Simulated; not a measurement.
Input file:

```yaml
crystal:
  lattice:
    - [-3.562157, -3.578543, -0.002801]
    - [0.003253, 3.578091, 3.540536]
    - [-3.590816, 3.604401, -3.5701]
  atoms:
    - { symbol: Fe, position: [0.500548478, 0.0003997943, 0.0001292491], spin: 2.88 }
    - { symbol: Fe, position: [0.8372675773, 0.1614759036, 0.667608918], spin: 2.98 }
    - { symbol: Fe, position: [0.66258441, 0.3385833261, 0.3412025066], spin: 2.92 }
    - { symbol: Fe, position: [0.5000015248, 0.5002451245, 0.0002530532], spin: 2.99 }
    - { symbol: Fe, position: [0.3381086077, 0.662289829, 0.6592198086], spin: 2.92 }
    - { symbol: Fe, position: [0.1635390923, 0.8392493305, 0.3328555766], spin: 2.98 }
    - { symbol: Ni, position: [0.0003563091, 8.80088e-05, 0.000226772], spin: 0.84 }
    - { symbol: Ni, position: [0.3323937133, 0.1635187155, 0.6686593933], spin: 0.77 }
    - { symbol: Ni, position: [0.1619444087, 0.3359151893, 0.3295584207], spin: 0.81 }
    - { symbol: Ni, position: [0.0001305861, 0.5002967066, 0.0002005279], spin: 0.8 }
    - { symbol: Ni, position: [0.8387729694, 0.6649470692, 0.6708511764], spin: 0.81 }
    - { symbol: Ni, position: [0.6683519968, 0.8373741597, 0.3318680787], spin: 0.77 }
basis:
  ecutwfc: 420
kpoints:
  mp_grid: { grid: [8, 8, 6] }
hamiltonian:
  xc: pbe
scf:
  occupations: { method: gaussian, width: 0.1 }
  lower_state_search: "off"
  n_extra_bands: 8
output:
  forces: true
  stress: true
  eigenvalues: true
  populations: true
  dos:
    method: { smearing: { sigma: 0.1, scheme: gaussian } }
    projected: true
    de: 0.02
magnetization:
  spin_polarized: true
```

Command:
```bash
dft run input.yaml --threads 4 --pin off --max-ram 9216MiB --backend cpu --events-out ev --progress --plain --runs-dir out
```

Method: DFT PBE, scalar-relativistic, plane waves, PAW.

Abridged output:

```
Error: inconsistent input (scf.n_extra_bands): n_bands = 110 cannot host the net starting moment |Σ_I m_I| = 22.4700 μB: with N_el = 204 the majority spin channel must hold (N_el + |M|)/2 = 113.2350 electrons at no more than one per band — at least 114 bands (110 bands cap the reachable moment at 2·n_bands − N_el = 16.0000 μB); raise scf.n_extra_bands until at least 114 bands are solved (omitted, it auto-derives to 136) or lower the seeds (crystal.atoms[].spin / magnetization.per_species / magnetization.initial_magnetization)
```

The input was rejected before any iteration.

Time: 0.08 s on 4 threads of Intel(R) Xeon(R) Platinum 8375C CPU @ 2.90GHz (Ice Lake) (shared host), peak memory 0.097 GiB.